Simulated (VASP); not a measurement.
# SiC: NMR shieldings, part 2 of 5

Aim: NMR shielding tensors and field gradients of SiC. The cell has space group P6_3mc, a computed entry that need not be the common form of this compound. The start is a computed cell from the Materials Project.

VASP 6.6.1, plane waves and PAW; the level of theory is named at each step.

So far. Step 2 (Relaxation): At LDA, with these data sets, the largest force is down to 0.0061 eV/Å. Step 3 (Ground state): The cell has a gap of 2.17 eV on this mesh and a pressure of -2.1 GPa, which holds the misfit of the given cell and coordinates with this functional, and any error of cutoff, mesh and data sets.

### 4. Shielding tensors

This step: chemical shifts by linear response (GIPAW), LDA; plane waves and PAW (Si, C) (VASP 6.6.1).

LCHIMAG computes the induced currents by linear response. It needs tightly converged orbitals and a cutoff well above the default; LEFG adds the field gradients at no cost.

INCAR

```
SYSTEM = SiC
PREC = Accurate
ENCUT = 560
EDIFF = 1E-09
NELM = 100
ISMEAR = 0
SIGMA = 0.01
LREAL = .FALSE.
ALGO = Normal
GGA = CA
NBANDS = 24
LWAVE = .FALSE.
LCHARG = .FALSE.
KPAR = 4
LCHIMAG = .TRUE.
LEFG = .TRUE.
DQ = 0.001
ICHIBARE = 1
LNMR_SYM_RED = .TRUE.
```

POSCAR

```
SiC
1.0
    3.0756941497      0.0000000000      0.0000000000
   -1.5378470748      2.6636292679      0.0000000000
    0.0000000000      0.0000000000     10.0706464800
Si C
4 4
Direct
    0.0000000000      0.0000000000      0.1878943800
    0.0000000000      0.0000000000      0.6878943800
    0.3333333333      0.6666666667      0.4378419800
    0.6666666667      0.3333333333      0.9378419800
    0.0000000000      0.0000000000      0.0004600500
    0.0000000000      0.0000000000      0.5004600500
    0.3333333333      0.6666666667      0.2498025900
    0.6666666667      0.3333333333      0.7498025900
```

KPOINTS

```
Automatic mesh
0
Gamma
8 8 3
0 0 0
```

PAW data sets: Si and C (LDA family, release 64).

Command:

```
> mpirun -np 4 vasp_std
```

Output:

```text
[banner, memory and clock lines left out]
running    4 mpi-ranks, on    1 nodes
 distrk:  each k-point on    1 cores,    4 groups
 distr:  one band on    1 cores,    1 groups

 POSCAR found type information on POSCAR SiC
 POSCAR found :  2 types and       8 ions
 LDA part: xc-table for (Slater(with rela. corr.)+CA(PZ))
 , standard interpolation
 POSCAR, INCAR and KPOINTS ok, starting setup
 FFT: planning ... GRIDC
 FFT: planning ... GRID_SOFT
 FFT: planning ... GRID
 WAVECAR not read
 entering main loop
       N       E                     dE             d eps       ncg     rms          rms(c)
DAV:   1     0.753027280336E+02    0.75303E+02   -0.15215E+04   960   0.128E+03
DAV:   2    -0.673620242544E+02   -0.14266E+03   -0.13270E+03  1304   0.204E+02
DAV:   3    -0.746399134698E+02   -0.72779E+01   -0.72279E+01  1272   0.448E+01
DAV:   4    -0.747426085134E+02   -0.10270E+00   -0.10259E+00  1240   0.635E+00
DAV:   5    -0.747447674226E+02   -0.21589E-02   -0.21585E-02  1264   0.860E-01    0.182E+01
DAV:   6    -0.668929736114E+02    0.78518E+01   -0.23582E+01  1224   0.218E+01    0.834E+00
DAV:   7    -0.666503443467E+02    0.24263E+00   -0.21929E+00  1312   0.692E+00    0.334E+00
DAV:   8    -0.665792148251E+02    0.71130E-01   -0.13616E-01  1200   0.182E+00    0.111E+00
DAV:   9    -0.665678847084E+02    0.11330E-01   -0.19809E-02  1248   0.755E-01    0.159E-01
DAV:  10    -0.665679851735E+02   -0.10047E-03   -0.97398E-04  1208   0.178E-01    0.862E-02
DAV:  11    -0.665679947241E+02   -0.95505E-05   -0.36393E-05  1256   0.405E-02    0.207E-02
DAV:  12    -0.665679901532E+02    0.45709E-05   -0.93402E-06  1216   0.149E-02    0.989E-03
DAV:  13    -0.665679896511E+02    0.50210E-06   -0.21712E-06  1280   0.658E-03    0.190E-03
DAV:  14    -0.665679896823E+02   -0.31200E-07   -0.75182E-08  1216   0.177E-03    0.721E-04
DAV:  15    -0.665679896919E+02   -0.96807E-08   -0.20858E-09  1024   0.263E-04    0.483E-04
DAV:  16    -0.665679896948E+02   -0.28394E-08   -0.60979E-10   888   0.139E-04    0.746E-05
DAV:  17    -0.665679896949E+02   -0.95042E-10   -0.28709E-10   920   0.870E-05
ion   1
     0.0000000     0.0000000    -0.0000000    -0.2163057    -0.0000000     0.0000000
     0.0000353     0.0000000    -0.0000000    -0.2163057    -0.0000000     0.0000000
     0.0000487     0.0000000    -0.0000000    -0.2163057    -0.0000000     0.0000000
     0.0000670     0.0000000    -0.0000000    -0.2163057    -0.0000000     0.0000000
     0.0000923     0.0000000    -0.0000000    -0.2163057    -0.0000000     0.0000000

     0.0000000     0.0000000    -0.0000000    -2.7111080    -0.0000000     0.0000000
     0.0000353     0.0000000    -0.0000000    -2.7111034    -0.0000000     0.0000000
     0.0000487     0.0000000    -0.0000000    -2.7111006    -0.0000000     0.0000000
     0.0000670     0.0000000    -0.0000000    -2.7110958    -0.0000000     0.0000000
     0.0000923     0.0000000    -0.0000000    -2.7110880    -0.0000000     0.0000000

ion   2
     0.0000000     0.0000000    -0.0000000    -0.2163057     0.0000000     0.0000000
     0.0000353     0.0000000    -0.0000000    -0.2163057     0.0000000     0.0000000
     0.0000487     0.0000000    -0.0000000    -0.2163057     0.0000000     0.0000000
     0.0000670     0.0000000    -0.0000000    -0.2163057     0.0000000     0.0000000
     0.0000923     0.0000000    -0.0000000    -0.2163057     0.0000000     0.0000000

     0.0000000     0.0000000    -0.0000000    -2.7111080     0.0000000     0.0000000
     0.0000353     0.0000000    -0.0000000    -2.7111034     0.0000000     0.0000000
     0.0000487     0.0000000    -0.0000000    -2.7111006     0.0000000     0.0000000
     0.0000670     0.0000000    -0.0000000    -2.7110958     0.0000000     0.0000000
     0.0000923     0.0000000    -0.0000000    -2.7110880     0.0000000     0.0000000

ion   3
     0.0000000     0.0000000    -0.0000000    -0.0578253    -0.0000000     0.0000000
     0.0000353     0.0000000    -0.0000000    -0.0578253    -0.0000000     0.0000000
     0.0000487     0.0000000    -0.0000000    -0.0578253    -0.0000000     0.0000000
     0.0000670     0.0000000    -0.0000000    -0.0578253    -0.0000000     0.0000000
     0.0000923     0.0000000    -0.0000000    -0.0578253    -0.0000000     0.0000000

     0.0000000     0.0000000    -0.0000000    -0.2219976    -0.0000000     0.0000000
     0.0000353     0.0000000    -0.0000000    -0.2219973    -0.0000000     0.0000000
     0.0000487     0.0000000    -0.0000000    -0.2219971    -0.0000000     0.0000000
     0.0000670     0.0000000    -0.0000000    -0.2219968    -0.0000000     0.0000000
     0.0000923     0.0000000    -0.0000000    -0.2219963    -0.0000000     0.0000000

ion   4
     0.0000000     0.0000000     0.0000000    -0.0578253     0.0000000     0.0000000
     0.0000353     0.0000000     0.0000000    -0.0578253     0.0000000     0.0000000
     0.0000487     0.0000000     0.0000000    -0.0578253     0.0000000     0.0000000
     0.0000670     0.0000000     0.0000000    -0.0578253     0.0000000     0.0000000
     0.0000923     0.0000000     0.0000000    -0.0578253     0.0000000     0.0000000

     0.0000000     0.0000000     0.0000000    -0.2219976     0.0000000     0.0000000
     0.0000353     0.0000000     0.0000000    -0.2219973     0.0000000     0.0000000
     0.0000487     0.0000000     0.0000000    -0.2219971     0.0000000     0.0000000
     0.0000670     0.0000000     0.0000000    -0.2219968     0.0000000     0.0000000
     0.0000923     0.0000000     0.0000000    -0.2219963     0.0000000     0.0000000

ion   5
     0.0000000     0.0000000    -0.0000000    -0.2576859    -0.0000000     0.0000000
     0.0000266     0.0000000    -0.0000000    -0.2576859    -0.0000000     0.0000000
     0.0000367     0.0000000    -0.0000000    -0.2576859    -0.0000000     0.0000000
     0.0000505     0.0000000    -0.0000000    -0.2576859    -0.0000000     0.0000000
     0.0000695     0.0000000    -0.0000000    -0.2576859    -0.0000000     0.0000000

     0.0000000     0.0000000    -0.0000000    -0.4397565    -0.0000000     0.0000000
     0.0000266     0.0000000    -0.0000000    -0.4397564    -0.0000000     0.0000000
     0.0000367     0.0000000    -0.0000000    -0.4397564    -0.0000000     0.0000000
     0.0000505     0.0000000    -0.0000000    -0.4397564    -0.0000000     0.0000000
     0.0000695     0.0000000    -0.0000000    -0.4397563    -0.0000000     0.0000000

ion   6
     0.0000000     0.0000000     0.0000000    -0.2576859     0.0000000     0.0000000
     0.0000266     0.0000000     0.0000000    -0.2576859     0.0000000     0.0000000
     0.0000367     0.0000000     0.0000000    -0.2576859     0.0000000     0.0000000
[...]
RMM:   6    -0.115359303499E+03   -0.10830E-03   -0.18658E-04  4042   0.245E-02
RMM:   7    -0.115359313009E+03   -0.95096E-05   -0.17893E-05  3848   0.667E-03
RMM:   8    -0.115359313932E+03   -0.92299E-06   -0.16580E-06  3061   0.192E-03
RMM:   9    -0.115359314022E+03   -0.90041E-07   -0.16253E-07  2783   0.575E-04
RMM:  10    -0.115359314031E+03   -0.93843E-08   -0.16859E-08  2483   0.199E-04
RMM:  11    -0.115359314032E+03   -0.10455E-08   -0.19061E-09  2272   0.880E-05
RMM:  12    -0.115359314032E+03   -0.11831E-09   -0.20835E-10  2121   0.583E-05
BDIR= 3  IDIR= 1  IQ=  0
DAV:   1     0.142487846809E+03    0.14249E+03   -0.36188E-11  1784   0.367E-05
DAV:   2     0.142487846809E+03    0.27910E-10   -0.93813E-12  1744   0.141E-05
       N       E                     dE             d eps       ncg     rms
RMM:   1    -0.110458168757E+03   -0.11046E+03   -0.29945E+02  3889   0.475E+01
RMM:   2    -0.115346971532E+03   -0.48888E+01   -0.45836E+00  3998   0.835E+00
RMM:   3    -0.115541641784E+03   -0.19467E+00   -0.32809E-01  4029   0.143E+00
RMM:   4    -0.115554732392E+03   -0.13091E-01   -0.20413E-02  4026   0.347E-01
RMM:   5    -0.115555913246E+03   -0.11809E-02   -0.24603E-03  4035   0.908E-02
RMM:   6    -0.115556022354E+03   -0.10911E-03   -0.18924E-04  4030   0.245E-02
RMM:   7    -0.115556032037E+03   -0.96823E-05   -0.18345E-05  3827   0.670E-03
RMM:   8    -0.115556032968E+03   -0.93120E-06   -0.16632E-06  3029   0.191E-03
RMM:   9    -0.115556033058E+03   -0.90086E-07   -0.16308E-07  2766   0.573E-04
RMM:  10    -0.115556033067E+03   -0.93283E-08   -0.16465E-08  2474   0.198E-04
RMM:  11    -0.115556033068E+03   -0.10617E-08   -0.19567E-09  2259   0.881E-05
RMM:  12    -0.115556033068E+03   -0.12292E-09   -0.22062E-10  2108   0.584E-05
BDIR= 3  IDIR= 1  IQ=  1
DAV:   1     0.142497322587E+03    0.14250E+03   -0.18196E-02  2520   0.701E-01
DAV:   2     0.142497204187E+03   -0.11840E-03   -0.11840E-03  2544   0.186E-01
DAV:   3     0.142497202752E+03   -0.14358E-05   -0.14359E-05  2752   0.210E-02
DAV:   4     0.142497202736E+03   -0.15371E-07   -0.15302E-07  2568   0.229E-03
DAV:   5     0.142497202736E+03   -0.34714E-09   -0.38980E-09  2328   0.320E-04
       N       E                     dE             d eps       ncg     rms
RMM:   1    -0.110634271397E+03   -0.11063E+03   -0.30031E+02  3893   0.475E+01
RMM:   2    -0.115541097937E+03   -0.49068E+01   -0.46012E+00  4000   0.836E+00
RMM:   3    -0.115737134061E+03   -0.19604E+00   -0.33371E-01  4032   0.143E+00
RMM:   4    -0.115750052786E+03   -0.12919E-01   -0.20086E-02  4028   0.345E-01
RMM:   5    -0.115751202666E+03   -0.11499E-02   -0.23668E-03  4039   0.900E-02
RMM:   6    -0.115751312007E+03   -0.10934E-03   -0.19212E-04  4042   0.246E-02
RMM:   7    -0.115751321860E+03   -0.98528E-05   -0.18686E-05  3848   0.675E-03
RMM:   8    -0.115751322810E+03   -0.95072E-06   -0.16930E-06  3061   0.193E-03
RMM:   9    -0.115751322903E+03   -0.92333E-07   -0.16794E-07  2785   0.580E-04
RMM:  10    -0.115751322912E+03   -0.96128E-08   -0.16984E-08  2483   0.201E-04
RMM:  11    -0.115751322913E+03   -0.11022E-08   -0.21339E-09  2272   0.889E-05
RMM:  12    -0.115751322913E+03   -0.11725E-09   -0.20567E-10  2114   0.577E-05
BDIR= 3  IDIR= 2  IQ= -1
DAV:   1     0.142613463548E+03    0.14261E+03   -0.18237E-02  2544   0.701E-01
DAV:   2     0.142613344569E+03   -0.11898E-03   -0.11898E-03  2552   0.188E-01
DAV:   3     0.142613343131E+03   -0.14387E-05   -0.14387E-05  2760   0.214E-02
DAV:   4     0.142613343116E+03   -0.14110E-07   -0.14085E-07  2608   0.227E-03
DAV:   5     0.142613343116E+03   -0.31685E-09   -0.33746E-09  2280   0.315E-04
       N       E                     dE             d eps       ncg     rms
RMM:   1    -0.110231577625E+03   -0.11023E+03   -0.29747E+02  3836   0.476E+01
RMM:   2    -0.115256923512E+03   -0.50253E+01   -0.48577E+00  3902   0.847E+00
RMM:   3    -0.115464078340E+03   -0.20715E+00   -0.32784E-01  3929   0.145E+00
RMM:   4    -0.115477760795E+03   -0.13682E-01   -0.21800E-02  3927   0.357E-01
RMM:   5    -0.115479011580E+03   -0.12508E-02   -0.25543E-03  3948   0.935E-02
RMM:   6    -0.115479121654E+03   -0.11007E-03   -0.19149E-04  3897   0.249E-02
RMM:   7    -0.115479131265E+03   -0.96103E-05   -0.17690E-05  3574   0.687E-03
RMM:   8    -0.115479132174E+03   -0.90932E-06   -0.16717E-06  2911   0.198E-03
RMM:   9    -0.115479132265E+03   -0.90824E-07   -0.16575E-07  2680   0.583E-04
RMM:  10    -0.115479132274E+03   -0.89226E-08   -0.15694E-08  2396   0.197E-04
RMM:  11    -0.115479132275E+03   -0.10191E-08   -0.18056E-09  2123   0.883E-05
RMM:  12    -0.115479132275E+03   -0.11192E-09   -0.20187E-10  1952   0.585E-05
BDIR= 3  IDIR= 2  IQ=  0
DAV:   1     0.142487846809E+03    0.14249E+03   -0.36092E-11  1784   0.367E-05
DAV:   2     0.142487846809E+03   -0.44054E-10   -0.92924E-12  1736   0.141E-05
       N       E                     dE             d eps       ncg     rms
RMM:   1    -0.110293957070E+03   -0.11029E+03   -0.29781E+02  3836   0.476E+01
RMM:   2    -0.115332475338E+03   -0.50385E+01   -0.48766E+00  3902   0.848E+00
RMM:   3    -0.115540850820E+03   -0.20838E+00   -0.32995E-01  3930   0.145E+00
RMM:   4    -0.115554676706E+03   -0.13826E-01   -0.22306E-02  3926   0.358E-01
RMM:   5    -0.115555912196E+03   -0.12355E-02   -0.24821E-03  3947   0.930E-02
RMM:   6    -0.115556022023E+03   -0.10983E-03   -0.19449E-04  3897   0.250E-02
RMM:   7    -0.115556031759E+03   -0.97362E-05   -0.17874E-05  3570   0.688E-03
RMM:   8    -0.115556032685E+03   -0.92587E-06   -0.17015E-06  2906   0.199E-03
RMM:   9    -0.115556032778E+03   -0.92744E-07   -0.16987E-07  2679   0.588E-04
RMM:  10    -0.115556032787E+03   -0.91363E-08   -0.16021E-08  2394   0.198E-04
RMM:  11    -0.115556032788E+03   -0.10465E-08   -0.18601E-09  2113   0.888E-05
RMM:  12    -0.115556032788E+03   -0.11526E-09   -0.20776E-10  1947   0.588E-05
BDIR= 3  IDIR= 2  IQ=  1
DAV:   1     0.142362440789E+03    0.14236E+03   -0.18175E-02  2560   0.701E-01
DAV:   2     0.142362321830E+03   -0.11896E-03   -0.11896E-03  2544   0.187E-01
DAV:   3     0.142362320394E+03   -0.14363E-05   -0.14363E-05  2744   0.214E-02
DAV:   4     0.142362320377E+03   -0.16792E-07   -0.16753E-07  2600   0.238E-03
DAV:   5     0.142362320377E+03   -0.40103E-09   -0.45656E-09  2328   0.336E-04
       N       E                     dE             d eps       ncg     rms
RMM:   1    -0.110356055533E+03   -0.11036E+03   -0.29814E+02  3837   0.476E+01
RMM:   2    -0.115406690886E+03   -0.50506E+01   -0.48945E+00  3902   0.849E+00
RMM:   3    -0.115616220315E+03   -0.20953E+00   -0.33195E-01  3930   0.145E+00
RMM:   4    -0.115630156246E+03   -0.13936E-01   -0.22509E-02  3926   0.359E-01
RMM:   5    -0.115631404660E+03   -0.12484E-02   -0.25116E-03  3947   0.933E-02
RMM:   6    -0.115631515701E+03   -0.11104E-03   -0.19629E-04  3899   0.251E-02
RMM:   7    -0.115631525584E+03   -0.98832E-05   -0.18213E-05  3571   0.692E-03
RMM:   8    -0.115631526527E+03   -0.94316E-06   -0.17310E-06  2907   0.200E-03
RMM:   9    -0.115631526622E+03   -0.94792E-07   -0.17432E-07  2682   0.592E-04
RMM:  10    -0.115631526631E+03   -0.93748E-08   -0.16376E-08  2400   0.200E-04
RMM:  11    -0.115631526633E+03   -0.10794E-08   -0.19269E-09  2121   0.891E-05
RMM:  12    -0.115631526633E+03   -0.11998E-09   -0.21771E-10  1949   0.588E-05
       N       E                     dE             d eps       ncg     rms
RLQ:   1    -0.199978052434E+00   -0.19998E+00   -0.33023E-01  2575   0.291E+00
RLQ:   2    -0.215746824140E+00   -0.15769E-01   -0.39412E-02  3659   0.675E-01
RLQ:   3    -0.216769880849E+00   -0.10231E-02   -0.14179E-03  3725   0.954E-02
RLQ:   4    -0.216818745641E+00   -0.48865E-04   -0.92826E-05  3734   0.179E-02
RLQ:   5    -0.216822335987E+00   -0.35903E-05   -0.64054E-06  3544   0.445E-03
RLQ:   6    -0.216822621775E+00   -0.28579E-06   -0.55357E-07  2956   0.114E-03
RLQ:   7    -0.216822649671E+00   -0.27896E-07   -0.55863E-08  2442   0.345E-04
RLQ:   8    -0.216822652830E+00   -0.31587E-08   -0.62620E-09  2044   0.119E-04
RLQ:   9    -0.216822653145E+00   -0.31515E-09   -0.79099E-10  1764   0.624E-05
```

The job ended after 11 min (4 MPI ranks of Intel Xeon Platinum 8259CL at 2.50GHz (Skylake/Cascade Lake), shared host; peak memory 2.1 GiB).

[end of part 2 of 5]

[Lines on the potential files, build, host, timing and source positions are cut from VASP's logs without a mark.]

[Logs are printed without paths, hosts, clocks, repeated set-up lines and the standing remarks that a program may print on its own settings, such as how far it seeks lower states.]

[Hosts, paths, dates, database ids (printed as entryN), source tags and the programs' standing remarks are cut or masked in the printed files.]
